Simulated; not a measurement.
Level of theory: DFT PBE, scalar-relativistic, plane waves, PAW. Settings: cutoff 420 eV, Γ-centred meshes spaced at most about 0.3 Å⁻¹, and about 0.25 Å⁻¹ or finer for metals (2π included), Gaussian smearing. No spin polarisation.

Temperature and zero-point effects are left out.

Two relaxed structures of NbTe₈Mo₃:

A.

Space group P-3m1 (No. 164). a = 3.551 Å, b = 3.551 Å, c = 31.417 Å, α = 90.00°, β = 90.00°, γ = 120.00°
```csv
atom,site,symmetry,x,y,z
Nb,1a,-3m.,0.0000,0.0000,0.0000
Te,2d,3m.,0.6667,0.3333,0.1950
Te,2d,3m.,0.6667,0.3333,0.4414
Te,2d,3m.,0.6667,0.3333,0.6879
Te,2d,3m.,0.6667,0.3333,0.9392
Mo,2c,3m.,0.0000,0.0000,0.2536
Mo,1b,-3m.,0.0000,0.0000,0.5000
```

B.

Space group P-3m1 (No. 164). a = 7.111 Å, b = 7.111 Å, c = 7.973 Å, α = 90.00°, β = 90.00°, γ = 120.00°
```csv
atom,site,symmetry,x,y,z
Nb,1a,-3m.,0.0000,0.0000,0.0000
Te,2d,3m.,0.3333,0.6667,0.7717
Te,6i,.m.,0.3375,0.1688,0.7666
Mo,3e,.2/m.,0.0000,0.5000,0.0000
```

Question: Which arrangement of the elements on these sites is preferred, and by what margin?

Answer: B is lower, by 17 meV/atom. The two share one framework of sites and differ in which element sits where. A has space group P-3m1 (No. 164), 28.6 Å³/atom and no gap on its mesh; B has space group P-3m1 (No. 164), 29.1 Å³/atom and no gap. Counting Te atoms around Mo and Nb (those within 1.25 times the shortest such distance or 1.15 times the sum of covalent radii), A and B both have Nb 6, Mo 6. In A, Nb is surrounded by 6 Te at 2.80 Å and 6 Nb at 3.55 Å; Te on its first site has 3 Mo at 2.76 Å; around Mo on a site of symmetry 3m lie 6 Te at 2.75–2.76 Å; 4 more sites not described. In B, Nb is surrounded by 6 Te at 2.79 Å; Te on a site of symmetry 3m has 3 Mo at 2.74 Å; around Mo lie 6 Te at 2.74–2.76 Å; 1 more site not described. Both come from invented guesses. The lowest form computed isn't among them: it has Nb and Mo ordered on 2H molybdenite sites, space group P-6m2 (No. 187), 27.9 Å³/atom and lies 117 meV/atom below the best shown.

For metals, differences of a few meV/atom aren't resolved. No dispersion correction is applied, so the spacing and binding between layers, chains or molecules are poorly described (P-3m1 at 28.6 Å³/atom, P-3m1 at 29.1 Å³/atom), and this can change margins and order among such cells. Spin–orbit coupling, which can matter for Te, is left out. Cells relaxed within their symmetry can be saddle points.
